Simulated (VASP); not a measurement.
# Cu3N (Pm-3m) in VASP: notebook

Aim: see how the results for Cu3N move with the level of theory and the settings. Levels: PBE, PBEsol. Tasks: elastic constants.

Everything below comes from runs of VASP 6.6.1. Logs are shortened: lines on timing, memory, paths and dates and some standing lists are left out, and cuts for length are marked.

## 1. The structure

The structure is cubic, space group Pm-3m (No. 221). Conventional cell: a = 3.833 Å, b = 3.833 Å, c = 3.833 Å, α = 90.00°, β = 90.00°, γ = 90.00°. N (site symmetry m-3m) is surrounded by 6 Cu at 1.92 Å. Cu (site symmetry 4/mmm) has 2 N at 1.92 Å as nearest neighbours.

The cell was built by a generator and needn't be a form met in nature.

## 2. Elastic constants, PBE

Input file POSCAR:

```
Cu3N
1.0
    3.8332244447      0.0000000000      0.0000000000
    0.0000000000      3.8332244447     -0.0000000000
    0.0000000000     -0.0000000000      3.8332244447
  N               Cu
     1     3
Direct
     0.0000000000000000    0.0000000000000000    0.0000000000000000
     0.5000000000000000    0.0000000000000000    0.0000000000000000
     0.0000000000000000    0.5000000000000000    0.0000000000000000
     0.0000000000000000    0.0000000000000000    0.5000000000000000
```

Input file INCAR.step1:

```
PREC = Accurate
ENCUT = 600
EDIFF = 1E-8
ISMEAR = 0
SIGMA = 0.15
LREAL = F
LASPH = T
NELM = 60
ALGO = Normal
ISIF = 3
LWAVE = F
LCHARG = F
GGA = PE
IBRION = 2
NSW = 40
EDIFFG = -0.002
```

Input file INCAR.step2:

```
PREC = Accurate
ENCUT = 600
EDIFF = 1E-8
ISMEAR = 0
SIGMA = 0.15
LREAL = F
LASPH = T
NELM = 60
ALGO = Normal
ISIF = 3
LWAVE = F
LCHARG = F
GGA = PE
IBRION = 6
NFREE = 2
POTIM = 0.015
NSW = 1
```

Input file KPOINTS:

```
regular mesh
0
Gamma
  10 10 10
```

Potentials or basis: VASP PAW PBE potentials, release 64 (N, Cu).

Launch:

```console
> cat potpaw_PBE.64/N/POTCAR potpaw_PBE.64/Cu/POTCAR > POTCAR
> cp INCAR.step1 INCAR
> mpirun -np 1 vasp_std > vasp.out
> cp CONTCAR POSCAR
> cp INCAR.step2 INCAR
> mpirun -np 1 vasp_std > vasp.out
```

OUTCAR:

```text
PREC = Accurate
   ENCUT = 600
   EDIFF = 1E-8
   ISMEAR = 0
   LREAL = F
   LASPH = T
   NELM = 60
   ISIF = 3
   GGA = PE
   IBRION = 6
   NFREE = 2
   POTIM = 0.015
   NSW = 1

 ion  position               nearest neighbor table
   1  0.000  0.000  0.000-   2 1.92   3 1.92   4 1.92   4 1.92   3 1.92   2 1.92
   2  0.500  0.000  0.000-   1 1.92   1 1.92   4 2.71   4 2.71   3 2.71   3 2.71   3 2.71   4 2.71
                             4 2.71   3 2.71
   3  0.000  0.500  0.000-   1 1.92   1 1.92   4 2.71   4 2.71   2 2.71   2 2.71   4 2.71   4 2.71
                             2 2.71   2 2.71
   4  0.000  0.000  0.500-   1 1.92   1 1.92   3 2.71   2 2.71   2 2.71   3 2.71   3 2.71   3 2.71
                             2 2.71   2 2.71

  LATTYP: Found a simple cubic cell.
 ALAT       =     3.8332244447

  Lattice vectors:

 A1 = (   3.8332244447,   0.0000000000,   0.0000000000)
 A2 = (   0.0000000000,   3.8332244447,   0.0000000000)
 A3 = (   0.0000000000,   0.0000000000,   3.8332244447)

Analysis of symmetry for initial positions (statically):
=====================================================================
 Subroutine PRICEL returns:
 Original cell was already a primitive cell.

 Routine SETGRP: Setting up the symmetry group for a
 simple cubic supercell.

 Subroutine GETGRP returns: Found 48 space group operations
 (whereof 48 operations were pure point group operations)
 out of a pool of 48 trial point group operations.

The static configuration has the point symmetry O_h .

Analysis of symmetry for dynamics (positions and initial velocities):
=====================================================================
 Subroutine PRICEL returns:
 Original cell was already a primitive cell.

 Routine SETGRP: Setting up the symmetry group for a
 simple cubic supercell.

 Subroutine GETGRP returns: Found 48 space group operations
 (whereof 48 operations were pure point group operations)
 out of a pool of 48 trial point group operations.

The dynamic configuration has the point symmetry O_h .

 Subroutine INISYM returns: Found 48 space group operations
 (whereof 48 operations are pure point group operations),
 and found     1 'primitive' translations

----------------------------------------------------------------------------------------

                                     Primitive cell

  volume of cell :      56.3239

  direct lattice vectors                    reciprocal lattice vectors
     3.833224445  0.000000000  0.000000000     0.260876976  0.000000000  0.000000000
     0.000000000  3.833224445  0.000000000     0.000000000  0.260876976  0.000000000
     0.000000000  0.000000000  3.833224445     0.000000000  0.000000000  0.260876976

  length of vectors
     3.833224445  3.833224445  3.833224445     0.260876976  0.260876976  0.260876976

  position of ions in fractional coordinates (direct lattice)
     0.000000000  0.000000000  0.000000000
     0.500000000  0.000000000  0.000000000
     0.000000000  0.500000000  0.000000000
     0.000000000  0.000000000  0.500000000

  ion indices of the primitive-cell ions
   primitive index   ion index
                 1           1
                 2           2
                 3           3
                 4           4

----------------------------------------------------------------------------------------

 KPOINTS: regular mesh

Automatic generation of k-mesh.
 Grid dimensions read from file:
 generate k-points for:   10   10   10

 Generating k-lattice:
[... 109 lines left out ...]
  ext. energy  EPLUGINS =         0.00000000
  ---------------------------------------------------
  free energy    TOTEN  =       -18.39273727 eV

  energy without entropy =      -18.39202541  energy(sigma->0) =      -18.39238134

------------------------ aborting loop because EDIFF is reached ----------------------------------------

  FORCE on cell =-STRESS in cart. coord.  units (eV):
  Direction    XX          YY          ZZ          XY          YZ          ZX
  --------------------------------------------------------------------------------------
  -------------------------------------------------------------------------------------
  Total       -0.0049762     -0.0049762     -0.0049762      0.0000000     -0.0000000      0.0000000
  in kB       -0.1415509     -0.1415509     -0.1415509      0.0000000     -0.0000000      0.0000000
  external PRESSURE =      -0.1415509 kB  Pullay stress =       0.0000000 kB
[... 95 lines left out ...]
  FREE ENERGIE OF THE ION-ELECTRON SYSTEM (eV)
  ---------------------------------------------------
  free  energy   TOTEN  =       -18.3829411913 eV

  energy  without entropy=      -18.3819420350  energy(sigma->0) =      -18.38244161

 E-fermi :   5.0389     XC(G=0): -10.7912

 val. band max:        4.9155556171   @ k =   0.5000   0.5000   0.5000
 cond. band min:       5.1207077626   @ k =   0.5000   0.5000   0.0000
 fundamental gap:      0.2051521454
 Fermi energy:         5.0388593895

 k-point     1 :       0.0000    0.0000    0.0000
  band No.  band energies     occupation
      1     -11.9074      2.00000
      2      -0.3199      2.00000
      3       0.1419      2.00000
      4       0.1419      2.00000
      5       0.1794      2.00000
      6       1.0471      2.00000
[... 613 lines left out ...]
     22       9.9842      0.00000
     23      11.3680      0.00000

 [... further k-points ...]

[... ionic steps 4 to 16 ...]

--------------------------------------- Ionic step       17  -------------------------------------------

 number of electron      37.9999974 magnetization

------------------------ aborting loop because EDIFF is reached ----------------------------------------
[... 71 lines left out ...]
--------------------------------------- Ionic step       19  -------------------------------------------

 number of electron      37.9999975 magnetization

 Free energy of the ion-electron system (eV)
  ---------------------------------------------------
  ext. energy  EPLUGINS =         0.00000000
  ---------------------------------------------------
  free energy    TOTEN  =       -18.39252948 eV

  energy without entropy =      -18.39181871  energy(sigma->0) =      -18.39217409

 E-fermi :   4.8965     XC(G=0): -10.7125

 val. band max:        4.7493094877   @ k =   0.5000   0.5000   0.5000
 cond. band min:       5.0115759908   @ k =   0.5000   0.5000   0.0000
 fundamental gap:      0.2622665030
 Fermi energy:         4.8964973590

 k-point     1 :       0.0000    0.0000    0.0000
  band No.  band energies     occupation
      1     -11.9273      2.00000
      2      -0.3812      2.00000
      3       0.0809      2.00000
      4       0.0810      2.00000
      5       0.0816      2.00000
      6       0.9861      2.00000
[... 646 lines left out ...]
  FREE ENERGIE OF THE ION-ELECTRON SYSTEM (eV)
  ---------------------------------------------------
  free  energy   TOTEN  =       -18.3925294767 eV

  energy  without entropy=      -18.3918187054  energy(sigma->0) =      -18.39217409

 INTERNAL STRAIN TENSORS FROM STRAINED CELLS
 ============================================

 INTERNAL STRAIN TENSOR FOR ION    1 for displacements in x,y,z  (eV/Angst):
          X           Y           Z          XY          YZ          ZX
  --------------------------------------------------------------------------------
  x     0.00000     0.00000     0.00000     0.00000     0.00000    -0.00000
  y     0.00000     0.00000     0.00000     0.00000     0.00000     0.00000
  z     0.00000     0.00000     0.00000     0.00000     0.00000     0.00000

 INTERNAL STRAIN TENSORS FROM DISPLACED ATOMS
 ============================================

 INTERNAL STRAIN TENSOR FOR ION    1 for displacements in x,y,z  (eV/Angst):
          X           Y           Z          XY          YZ          ZX
  --------------------------------------------------------------------------------
  x     0.00000     0.00000     0.00000     0.00000     0.00000     0.00000
  y     0.00000     0.00000     0.00000     0.00000     0.00000     0.00000
  z     0.00000     0.00000     0.00000     0.00000     0.00000     0.00000

 INTERNAL STRAIN TENSOR FOR ION    4 for displacements in x,y,z  (eV/Angst):
          X           Y           Z          XY          YZ          ZX
  --------------------------------------------------------------------------------
  x     0.00000     0.00000     0.00000     0.00000     0.00000     0.00000
  y     0.00000     0.00000     0.00000     0.00000     0.00000     0.00000
  z     0.00000     0.00000     0.00000     0.00000     0.00000     0.00000

 Eigenvectors and eigenvalues of the dynamical matrix
 ----------------------------------------------------

   1 f  =   18.801801 THz   118.135199 2PiTHz  627.160569 cm-1    77.757965 meV
             X         Y         Z           dx          dy          dz
      0.000000  0.000000  0.000000     0.000000   -0.000000    0.903289
      1.916612  0.000000  0.000000    -0.000000   -0.000000    0.002371
      0.000000  1.916612  0.000000     0.000000    0.000000    0.002371
      0.000000  0.000000  1.916612     0.000000   -0.000000   -0.429019
[... 71 lines left out ...]
  12 f/i=    0.008024 THz     0.050416 2PiTHz    0.267649 cm-1     0.033184 meV
             X         Y         Z           dx          dy          dz
      0.000000  0.000000  0.000000    -0.261263   -0.000345   -0.023222
      1.916612  0.000000  0.000000    -0.556212   -0.000733   -0.049270
      0.000000  1.916612  0.000000    -0.554315   -0.000735   -0.049270
      0.000000  0.000000  1.916612    -0.554315   -0.000733   -0.049439

--------------------------------------------------------------------------------------------------------

 ELASTIC MODULI CONTR FROM IONIC RELAXATION (kBar)
 Direction    XX          YY          ZZ          XY          YZ          ZX
 --------------------------------------------------------------------------------
 XX           0.0000      0.0000      0.0000      0.0000      0.0000      0.0000
 YY           0.0000      0.0000      0.0000      0.0000      0.0000      0.0000
 ZZ           0.0000      0.0000      0.0000      0.0000      0.0000      0.0000
 XY           0.0000      0.0000      0.0000      0.0000      0.0000      0.0000
 YZ           0.0000      0.0000      0.0000      0.0000      0.0000      0.0000
 ZX           0.0000      0.0000      0.0000      0.0000      0.0000      0.0000
 --------------------------------------------------------------------------------

 TOTAL ELASTIC MODULI (kBar)
 Direction    XX          YY          ZZ          XY          YZ          ZX
 --------------------------------------------------------------------------------
 XX        2365.8762    535.2794    535.2794      0.0000      0.0000      0.0000
 YY         535.2794   2365.8762    535.2794     -0.0000      0.0000      0.0000
 ZZ         535.2794    535.2794   2365.8762      0.0000     -0.0000     -0.0000
 XY           0.0000     -0.0000      0.0000    181.0427      0.0000      0.0000
 YZ           0.0000      0.0000     -0.0000      0.0000    181.0427      0.0000
 ZX           0.0000      0.0000     -0.0000      0.0000      0.0000    181.0427
 --------------------------------------------------------------------------------
```

Wall time 90 min (1 thread of Intel Xeon Platinum 8375C at 2.90GHz (Ice Lake), shared host); peak memory 0.76 GiB.

What came out:

```
Elastic constants C11, C12, C44                         : 237, 54, 18 GPa
Voigt bulk modulus                                      : 115 GPa
Highest phonon frequency at Γ, LO-TO splitting left out : 627 cm⁻¹
```

Phonon frequencies in cm⁻¹ (negative: imaginary):
| q point | frequencies |
| --- | --- |
| (0.000, 0.000, 0.000) | 0 0 0 88 88 88 145 145 145 627 627 627 |

Elastic tensor in Voigt notation (GPa, in the Cartesian axes of the cell as first typed):
```
237  54  54   0   0   0
 54 237  54   0   0   0
 54  54 237   0   0   0
  0   0   0  18   0   0
  0   0   0   0  18   0
  0   0   0   0   0  18
```

Clamped-ion elastic tensor (GPa):
```
237  54  54   0   0   0
 54 237  54   0   0   0
 54  54 237   0   0   0
  0   0   0  18   0   0
  0   0   0   0  18   0
  0   0   0   0   0  18
```

Caveat: the run has no spin polarisation.

## 3. Elastic constants, PBEsol

This run uses another cell than the first one, of 13.94 Å³/atom, 0.990 times its volume.

Input file POSCAR:

```
Cu3N
1.0
    3.8200000000      0.0000000000      0.0000000000
    0.0000000000      3.8200000000      0.0000000000
    0.0000000000      0.0000000000      3.8200000000
N Cu
1 3
Direct
    0.0000000000      0.0000000000      0.0000000000
    0.5000000000      0.0000000000      0.0000000000
    0.0000000000      0.5000000000      0.0000000000
    0.0000000000      0.0000000000      0.5000000000
```

Input file INCAR.step1:

```
PREC = Accurate
ENCUT = 600
EDIFF = 1E-8
ISMEAR = 0
SIGMA = 0.15
LREAL = F
LASPH = T
NELM = 60
ALGO = Fast
ISIF = 3
LWAVE = F
LCHARG = F
GGA = PS
IBRION = 2
NSW = 40
EDIFFG = -0.002
KPAR = 2
```

Input file INCAR.step2:

```
PREC = Accurate
ENCUT = 600
EDIFF = 1E-8
ISMEAR = 0
SIGMA = 0.15
LREAL = F
LASPH = T
NELM = 60
ALGO = Fast
ISIF = 3
LWAVE = F
LCHARG = F
GGA = PS
IBRION = 6
NFREE = 2
POTIM = 0.015
NSW = 1
KPAR = 2
```

KPOINTS is that of step 2.

Potentials or basis: VASP PAW PBE potentials, release 64 (N, Cu).

Launch:

```console
> cat potpaw_PBE.64/N/POTCAR potpaw_PBE.64/Cu/POTCAR > POTCAR
> cp INCAR.step1 INCAR
> mpirun -np 2 vasp_std > vasp.out
> cp CONTCAR POSCAR
> cp INCAR.step2 INCAR
> mpirun -np 2 vasp_std > vasp.out
```

OUTCAR:

```text
PREC = Accurate
   ENCUT = 600
   EDIFF = 1E-8
   ISMEAR = 0
   LREAL = F
   LASPH = T
   NELM = 60
   ISIF = 3
   GGA = PS
   IBRION = 6
   NFREE = 2
   POTIM = 0.015
   NSW = 1

 ion  position               nearest neighbor table
   1  0.000  0.000  0.000-   2 1.89   3 1.89   4 1.89   4 1.89   3 1.89   2 1.89
   2  0.500  0.000  0.000-   1 1.89   1 1.89   4 2.67   4 2.67   3 2.67   3 2.67   3 2.67   4 2.67
                             4 2.67   3 2.67
[... 1173 lines left out ...]
             X         Y         Z           dx          dy          dz
      0.000000  0.000000  0.000000     0.015108   -0.256425   -0.048718
      1.885083  0.000000  0.000000     0.032196   -0.546600   -0.103849
      0.000000  1.885083  0.000000     0.032204   -0.546480   -0.103849
      0.000000  0.000000  1.885083     0.032204   -0.546600   -0.103826

--------------------------------------------------------------------------------------------------------

 ELASTIC MODULI CONTR FROM IONIC RELAXATION (kBar)
 Direction    XX          YY          ZZ          XY          YZ          ZX
 --------------------------------------------------------------------------------
 XX           0.0000      0.0000      0.0000      0.0000      0.0000      0.0000
 YY           0.0000      0.0000      0.0000      0.0000      0.0000      0.0000
 ZZ           0.0000      0.0000      0.0000      0.0000      0.0000      0.0000
 XY           0.0000      0.0000      0.0000      0.0000      0.0000      0.0000
 YZ           0.0000      0.0000      0.0000      0.0000      0.0000      0.0000
 ZX           0.0000      0.0000      0.0000      0.0000      0.0000      0.0000
 --------------------------------------------------------------------------------

 TOTAL ELASTIC MODULI (kBar)
 Direction    XX          YY          ZZ          XY          YZ          ZX
 --------------------------------------------------------------------------------
 XX        2785.9214    597.2688    597.2688     -0.0000      0.0000      0.0000
 YY         597.2688   2785.9214    597.2688      0.0000     -0.0000      0.0000
 ZZ         597.2688    597.2688   2785.9214      0.0000     -0.0000      0.0000
 XY          -0.0000      0.0000      0.0000    188.2283      0.0000      0.0000
 YZ           0.0000     -0.0000     -0.0000      0.0000    188.2283      0.0000
 ZX           0.0000      0.0000      0.0000      0.0000      0.0000    188.2283
 --------------------------------------------------------------------------------
```

Run time: 40 min. Hardware: 2 MPI ranks of Intel Xeon Platinum 8488C (Sapphire Rapids), shared host; peak memory 0.71 GiB.

What came out:

| Quantity | Value |
| --- | --- |
| Relaxed volume | 13.40 Å³/atom |
| Relaxed cell | a = 3.770 Å, b = 3.770 Å, c = 3.770 Å, α = 90.00°, β = 90.00°, γ = 90.00° |
| Space group after relaxing (to 0.05 Å) | Pm-3m (No. 221) |
| Elastic constants C11, C12, C44 | 279, 60, 19 GPa |
| Voigt bulk modulus | 133 GPa |
| Highest phonon frequency at Γ, LO-TO splitting left out | 675 cm⁻¹ |

Step by step:
| step | energy change (eV) | largest force (eV/Å) | pressure (GPa) | volume (Å³) |
| --- | --- | --- | --- | --- |
| 1 | 0.0000 | 0.0000 | -4.74 | 55.74 |
| 2 | -0.0233 | 0.0000 | 2.88 | 52.48 |
| 3 | -0.0330 | 0.0000 | -0.01 | 53.59 |

Final structure:
```
N Cu
1.0
     3.77017    0.00000    0.00000
     0.00000    3.77017    0.00000
     0.00000    0.00000    3.77017
N Cu
1 3
Direct
  0.00000 0.00000 0.00000
  0.50000 0.00000 0.00000
  0.00000 0.50000 0.00000
  0.00000 0.00000 0.50000
```

Phonon frequencies in cm⁻¹ (negative: imaginary):
| q point | frequencies |
| --- | --- |
| (0.000, 0.000, 0.000) | 0 0 0 93 93 93 153 153 153 675 675 675 |

Elastic tensor in Voigt notation (GPa, in the Cartesian axes of the cell as first typed):
```
279  60  60   0   0   0
 60 279  60   0   0   0
 60  60 279   0   0   0
  0   0   0  19   0   0
  0   0   0   0  19   0
  0   0   0   0   0  19
```

Clamped-ion elastic tensor (GPa):
```
279  60  60   0   0   0
 60 279  60   0   0   0
 60  60 279   0   0   0
  0   0   0  19   0   0
  0   0   0   0  19   0
  0   0   0   0   0  19
```

Caveat: the PAW data sets were made with another functional, which shifts forces and pressure a little; the run has no spin polarisation.
